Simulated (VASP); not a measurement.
# MgO in VASP: relaxation of the atoms with PBEsol

Aim: the relaxation of the atoms of MgO with PBEsol.

Everything below comes from runs of VASP 6.6.1. Logs are shortened: lines on timing, memory, paths and dates and some standing lists are left out, and cuts for length are marked.

## Step 1: The slab as given

The cell holds a slab with vacuum, 8 atoms: a = 2.975 Å, b = 2.975 Å, c = 27.100 Å, α = 90.00°, β = 90.00°, γ = 90.00°.

The cell was built by a generator and needn't be a form met in nature.

## Step 2: Relaxation of the atoms, PBEsol

INCAR

```
  PREC = Accurate
  ENCUT = 520
  EDIFF = 1E-7
  ISMEAR = 0
  SIGMA = 0.05
  LREAL = F
  LASPH = T
  NELM = 120
  ALGO = Normal
  ISIF = 2
  LWAVE = F
  LCHARG = F
  LDIPOL = T
  IDIPOL = 3
  DIPOL = 0.5 0.5 0.500
  GGA = PS
  IBRION = 2
  NSW = 90
  EDIFFG = -0.02
  KPAR = 2
```

KPOINTS

```
Automatic mesh
0
Gamma
  11 11 1
```

POSCAR

```
MgO
1.0
    2.9754204700      0.0000000000      0.0000000000
    0.0000000000      2.9754204700      0.0000000000
    0.0000000000      0.0000000000     27.0999217200
Mg O
4 4
Direct
    0.0000000000      0.0000000000      0.3835454200
    0.5000000000      0.5000000000      0.4611818100
    1.0000000000      1.0000000000      0.5388181900
    0.5000000000      0.5000000000      0.6164545800
    0.5000000000      0.5000000000      0.3835454200
    0.0000000000      1.0000000000      0.4611818100
    0.5000000000      0.5000000000      0.5388181900
    0.0000000000      1.0000000000      0.6164545800
```

Potentials or basis: VASP PAW PBE potentials, release 64 (Mg, O).

On the command line:

```bash
$ cat potpaw_PBE.64/Mg/POTCAR potpaw_PBE.64/O/POTCAR > POTCAR
$ mpirun -np 2 vasp_std > vasp.out
```

OUTCAR:

```text
PREC = Accurate
   ENCUT = 520
   EDIFF = 1E-7
   ISMEAR = 0
   LREAL = F
   LASPH = T
   NELM = 120
   ISIF = 2
   GGA = PS
   IBRION = 2
   NSW = 90
   EDIFFG = -0.02

 ion  position               nearest neighbor table
   1  0.000  0.000  0.384-   5 2.10   5 2.10   5 2.10   5 2.10   6 2.10   2 2.98   2 2.98   2 2.98
                             2 2.98
   2  0.500  0.500  0.461-   7 2.10   6 2.10   6 2.10   6 2.10   6 2.10   5 2.10   3 2.98   3 2.98
                             3 2.98   3 2.98   1 2.98   1 2.98   1 2.98   1 2.98
   3  0.000  0.000  0.539-   6 2.10   7 2.10   7 2.10   7 2.10   7 2.10   8 2.10   2 2.98   2 2.98
                             2 2.98   2 2.98   4 2.98   4 2.98   4 2.98   4 2.98
   4  0.500  0.500  0.616-   8 2.10   8 2.10   8 2.10   8 2.10   7 2.10   3 2.98   3 2.98   3 2.98
                             3 2.98
   5  0.500  0.500  0.384-   1 2.10   1 2.10   1 2.10   1 2.10   2 2.10
   6  0.000  0.000  0.461-   3 2.10   2 2.10   2 2.10   2 2.10   2 2.10   1 2.10
   7  0.500  0.500  0.539-   2 2.10   3 2.10   3 2.10   3 2.10   3 2.10   4 2.10
   8  0.000  0.000  0.616-   4 2.10   4 2.10   4 2.10   4 2.10   3 2.10

  LATTYP: Found a simple tetragonal cell.
 ALAT       =     2.9754204700
 C/A-ratio  =     9.1079301205

  Lattice vectors:

 A1 = (   2.9754204700,   0.0000000000,   0.0000000000)
 A2 = (   0.0000000000,   2.9754204700,   0.0000000000)
 A3 = (   0.0000000000,   0.0000000000,  27.0999217200)

Analysis of symmetry for initial positions (statically):
=====================================================================
 Subroutine PRICEL returns:
 Original cell was already a primitive cell.

 Routine SETGRP: Setting up the symmetry group for a
 simple tetragonal supercell.

 Subroutine GETGRP returns: Found 16 space group operations
 (whereof  8 operations were pure point group operations)
 out of a pool of 16 trial point group operations.

The static configuration has the point symmetry C_4v.
 The point group associated with its full space group is D_4h.

Analysis of symmetry for dynamics (positions and initial velocities):
=====================================================================
 Subroutine PRICEL returns:
 Original cell was already a primitive cell.

 Routine SETGRP: Setting up the symmetry group for a
 simple tetragonal supercell.

 Subroutine GETGRP returns: Found 16 space group operations
 (whereof  8 operations were pure point group operations)
 out of a pool of 16 trial point group operations.

The dynamic configuration has the point symmetry C_4v.
 The point group associated with its full space group is D_4h.

 Subroutine INISYM returns: Found 16 space group operations
 (whereof  8 operations are pure point group operations),
 and found     1 'primitive' translations

----------------------------------------------------------------------------------------

                                     Primitive cell

  volume of cell :     239.9190

  direct lattice vectors                    reciprocal lattice vectors
     2.975420470  0.000000000  0.000000000     0.336086953  0.000000000  0.000000000
     0.000000000  2.975420470  0.000000000     0.000000000  0.336086953  0.000000000
     0.000000000  0.000000000 27.099921720     0.000000000  0.000000000  0.036900476

  length of vectors
     2.975420470  2.975420470 27.099921720     0.336086953  0.336086953  0.036900476

  position of ions in fractional coordinates (direct lattice)
     0.000000000  0.000000000  0.383545420
     0.500000000  0.500000000  0.461181810
     0.000000000  0.000000000  0.538818190
     0.500000000  0.500000000  0.616454580
     0.500000000  0.500000000  0.383545420
     0.000000000  0.000000000  0.461181810
     0.500000000  0.500000000  0.538818190
     0.000000000  0.000000000  0.616454580

  ion indices of the primitive-cell ions
   primitive index   ion index
                 1           1
                 2           2
                 3           3
                 4           4
                 5           5
                 6           6
[... 28 lines left out ...]

 Following reciprocal coordinates:
            Coordinates               Weight
  0.000000  0.000000  0.000000      1.000000
  0.090909  0.000000  0.000000      4.000000
  0.181818  0.000000  0.000000      4.000000
  0.272727  0.000000  0.000000      4.000000
  0.363636  0.000000  0.000000      4.000000
  0.454545  0.000000  0.000000      4.000000
[... 13 lines left out ...]
  0.454545  0.363636  0.000000      8.000000
  0.454545  0.454545  0.000000      4.000000
   k-points           NKPTS =     21   k-points in BZ     NKDIM =     21   number of bands    NBANDS=     21
   number of dos      NEDOS =    301   number of ions     NIONS =      8
   total plane-waves  NPLWV = 120960
   dimension x,y,z NGX =    24 NGY =   24 NGZ =  210
   dimension x,y,z NGXF=    48 NGYF=   48 NGZF=  420
   ions per type =               4   4
   NGX,Y,Z   is equivalent  to a cutoff of  13.41, 13.41, 12.88 a.u.
   NGXF,Y,Z  is equivalent  to a cutoff of  26.82, 26.82, 25.77 a.u.
 SYSTEM =  unknown system
   PREC   = accura    normal or accurate (medium, high low for compatibility)
   ISTART =      0    job   : 0-new  1-cont  2-samecut
   ICHARG =      2    charge: 1-file 2-atom 10-const
   ISPIN  =      1    spin polarized calculation?
   LNONCOLLINEAR =      F non collinear calculations
   LSORBIT =      F    spin-orbit coupling
   LASPH  =      T    aspherical Exc in radial PAW
   ENCUT  =  520.0 eV  38.22 Ry    6.18 a.u.   5.53  5.53 50.39*2*pi/ulx,y,z
   NELM   =    120;   NELMIN=  2; NELMDL= -5     # of ELM steps
   EDIFF  = 0.1E-06   stopping-criterion for ELM
   LREAL  =      F    real-space projection
   EDIFFG = -.2E-01   stopping-criterion for IOM
   NSW    =     90    number of steps for IOM
   IBRION =      2    ionic relax: 0-MD 1-quasi-New 2-CG
   NFREE  =      1    steps in history (QN), initial steepest desc. (CG)
   ISIF   =      2    stress and relaxation
   ISYM   =      2    0-nonsym 1-usesym 2-fastsym
   POTIM  = 0.5000    time-step for ionic-motion
   TEBEG  =    0.0;   TEEND  =   0.0 temperature during run
   PSTRESS=    0.0 pullay stress
   NELECT =      32.0000    total number of electrons
   NUPDOWN=      -1.0000    fix difference up-down
   EMIN   =  10.00;   EMAX   =-10.00  energy-range for DOS
   EFERMI =   0.00;   METHOD = LEGACY
   ISMEAR =     0;   SIGMA  =   0.05  broadening in eV -4-tet -1-fermi 0-gaus
   EFERMI_NEDOS =   21; number of points for ismear=-14 and -15
   IALGO  =     38    algorithm
   IMIX   =      4    mixing-type and parameters
     AMIX     =   0.40;   BMIX     =  1.00
     AMIX_MAG =   1.60;   BMIX_MAG =  1.00
  volume/ion in A,a.u.               =      29.99       202.38
  Fermi-wavevector in a.u.,A,eV,Ry     =   0.836443  1.580649  9.519148  0.699638
  Thomas-Fermi vector in A             =   1.950169
   LORBIT       =      0    0 simple, 1 ext, 2 COOP (PROOUT), +10 PAW based schemes
   GGA     = PS    functional components
   LHFCALC =     F    Hartree Fock is set to
   AEXX    =    0.0000 exact exchange contribution
   IVDW    =     0    specifies the selected vdW correction
   LEPSILON=     F    determine dielectric tensor
   LRPA    =     F    only Hartree local field effects (RPA)
 conjugate gradient relaxation of ions
 non-spin polarized calculation
 Gauss-broadening in eV      SIGMA  =   0.05
  energy-cutoff  :      520.00
  volume of cell :      239.92
 maximum number of plane-waves:      6525
 NGX is ok and might be reduce to    24
   NGX = 11   NGY = 11   NGZ =101

--------------------------------------- Ionic step        1  -------------------------------------------

 number of electron      31.9999990 magnetization

 Free energy of the ion-electron system (eV)
  ---------------------------------------------------
  ext. energy  EPLUGINS =         0.00000000
  ---------------------------------------------------
  free energy    TOTEN  =       -48.89680656 eV

  energy without entropy =      -48.89680656  energy(sigma->0) =      -48.89680656

------------------------ aborting loop because EDIFF is reached ----------------------------------------

  FORCE on cell =-STRESS in cart. coord.  units (eV):
  Direction    XX          YY          ZZ          XY          YZ          ZX
  --------------------------------------------------------------------------------------
  -------------------------------------------------------------------------------------
  Total       -3.6581866     -3.6581866      0.0974790      0.0000000      0.0000000     -0.0000000
  in kB      -24.4293386    -24.4293386      0.6509640      0.0000000      0.0000000     -0.0000000
  external PRESSURE =     -16.0692377 kB  Pullay stress =       0.0000000 kB
[... 65 lines left out ...]
  FREE ENERGIE OF THE ION-ELECTRON SYSTEM (eV)
  ---------------------------------------------------
  free  energy   TOTEN  =       -48.9172986734 eV

  energy  without entropy=      -48.9172986734  energy(sigma->0) =      -48.91729867

 dipolmoment           0.000000      0.000000      0.000000 electrons x Angstroem

--------------------------------------- Ionic step        3  -------------------------------------------

 number of electron      31.9999982 magnetization

------------------------ aborting loop because EDIFF is reached ----------------------------------------
[... 37 lines left out ...]
--------------------------------------- Ionic step        4  -------------------------------------------

 number of electron      31.9999984 magnetization

 dipolmoment           0.000000      0.000000     -0.000000 electrons x Angstroem

 Free energy of the ion-electron system (eV)
  ---------------------------------------------------
  ext. energy  EPLUGINS =         0.00000000
  ---------------------------------------------------
  free energy    TOTEN  =       -48.91837023 eV

  energy without entropy =      -48.91837023  energy(sigma->0) =      -48.91837023

 E-fermi :  -2.4400     XC(G=0):  -4.0480

 val. band max:       -2.6715707521   @ k =   0.0000   0.0000   0.0000
 cond. band min:       0.9768740424   @ k =   0.0000   0.0000   0.0000
 fundamental gap:      3.6484447946
 Fermi energy:        -2.4399761404

 k-point     1 :       0.0000    0.0000    0.0000
  band No.  band energies     occupation
      1     -19.6659      2.00000
      2     -19.0735      2.00000
      3     -18.4617      2.00000
      4     -18.2537      2.00000
      5      -6.4301      2.00000
      6      -5.3697      2.00000
[... 493 lines left out ...]
     20       6.8982      0.00000
     21       7.5706      0.00000

------------------------ aborting loop because EDIFF is reached ----------------------------------------

 vacuum level on the upper side and lower side of the slab       (xc-potential included)        -0.077        -0.077

  FORCE on cell =-STRESS in cart. coord.  units (eV):
  Direction    XX          YY          ZZ          XY          YZ          ZX
  --------------------------------------------------------------------------------------
  -------------------------------------------------------------------------------------
  Total       -3.6177503     -3.6177503      0.0549428      0.0000000      0.0000000      0.0000000
  in kB      -24.1593052    -24.1593052      0.3669078      0.0000000      0.0000000      0.0000000
  external PRESSURE =     -15.9839009 kB  Pullay stress =       0.0000000 kB
[... 23 lines left out ...]
  FREE ENERGIE OF THE ION-ELECTRON SYSTEM (eV)
  ---------------------------------------------------
  free  energy   TOTEN  =       -48.9183702260 eV

  energy  without entropy=      -48.9183702260  energy(sigma->0) =      -48.91837023

 reached required accuracy - stopping structural energy minimisation

 vacuum level on the upper side and lower side of the slab         2.575         2.575
```

It took 3 min on 2 MPI ranks of Intel Xeon Platinum 8488C (Sapphire Rapids), shared host; peak memory 0.38 GiB.

What came out:

```
Free energy                  : -48.9184 eV
Energy gained by relaxing    : 2.7 meV/atom
Ionic steps                  : 4
Largest force after relaxing : 0.010 eV/Å
Band gap on the k mesh       : 3.65 eV, direct
```

Forces in eV/Å, atoms in the order of the input:
```
Mg   0.000  0.000 -0.010
Mg   0.000  0.000 -0.007
Mg   0.000  0.000  0.007
Mg   0.000  0.000  0.010
O    0.000  0.000 -0.009
O    0.000  0.000 -0.006
O    0.000  0.000  0.006
O    0.000  0.000  0.009
```

The path:
```csv
step,energy change (eV),largest force (eV/Å),pressure (GPa)
1,0.0000,0.4634,-1.61
2,-0.0205,0.0938,-1.59
3,-0.0206,0.1003,-1.59
4,-0.0216,0.0096,-1.60
```

Final structure:
```yaml
crystal:
  lattice:
    - [2.97542, 0.00000, 0.00000]
    - [0.00000, 2.97542, 0.00000]
    - [0.00000, 0.00000, 27.09992]
  atoms:
    - { symbol: Mg, position: [0.00000, 0.00000, 0.38437] }
    - { symbol: Mg, position: [0.50000, 0.50000, 0.46102] }
    - { symbol: Mg, position: [0.00000, 0.00000, 0.53898] }
    - { symbol: Mg, position: [0.50000, 0.50000, 0.61563] }
    - { symbol: O, position: [0.50000, 0.50000, 0.38260] }
    - { symbol: O, position: [0.00000, 0.00000, 0.46136] }
    - { symbol: O, position: [0.50000, 0.50000, 0.53864] }
    - { symbol: O, position: [0.00000, 0.00000, 0.61740] }
```

Levels at points of the mesh, in eV from the valence-band top:
```csv
k point,band 14,band 15,band 16,band 17,band 18,band 19
"(0.00, 0.00, 0.00)",-0.21,0.00,0.00,3.65,3.97,5.28
```

Caveat: the PAW data sets were made with another functional, which shifts forces and pressure a little.
